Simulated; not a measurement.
Level of theory: DFT PBE, scalar-relativistic, plane waves, PAW. Settings: cutoff 420 eV, Γ-centred meshes spaced at most about 0.3 Å⁻¹, and about 0.25 Å⁻¹ or finer for metals (2π included), Gaussian smearing. No spin polarisation.

All energies are static (0 K, no zero-point motion).

**Question.** Order these relaxed structures of NaAl3O by energy, lowest first, with the energy over the lowest of them.
A.

```
Na Al O
1.0
     3.01262   -4.52076    0.00000
     3.01262    4.52076    0.00000
     0.00000    0.00000    3.51476
Na Al O
1 3 1
Cartesian
  3.0126 0.0000 1.7574
  0.0000 0.0000 1.7574
  1.5063 -2.2604 0.0000
  1.5063 2.2604 0.0000
  0.0000 0.0000 0.0000
```

B.

```
Na Al O
1.0
     4.43845    0.00000    0.00000
     0.00000    4.43845    0.00000
     0.00000    0.00000    4.43845
Na Al O
1 3 1
Direct
  0.00000 0.00000 0.00000
  0.00000 0.50000 0.50000
  0.50000 0.00000 0.50000
  0.50000 0.50000 0.00000
  0.50000 0.50000 0.50000
```

C.

```
Na Al O
1.0
     3.79136    2.18894    1.87598
    -3.79136    2.18894    1.87598
     0.00000   -4.37789    1.87598
Na Al O
1 3 1
Cartesian
  0.0000 0.0000 5.4915
  1.5143 -0.8743 2.6228
  0.0000 1.7486 2.6228
  -1.5143 -0.8743 2.6228
  0.0000 0.0000 2.0269
```

**Answer.** C (0 meV/atom), A (385 meV/atom), B (494 meV/atom). Forms: C R3m; A Cmmm; B antiperovskite type, Pm-3m. Counting Al or Na atoms around O (for each partner element, those within 1.25 times its shortest distance or 1.15 times the sum of covalent radii, where it is the nearest in units of that sum or under 1.3; the shortest distance is added where it exceeds 1.18 times the sum of covalent radii): C has O 4; A has O 2; B has O 6 from 2.2 Å. All come from invented guesses.

Cells relaxed within their symmetry can be saddle points. Some candidate types were left out of the draw beforehand, so a known form may be missing.
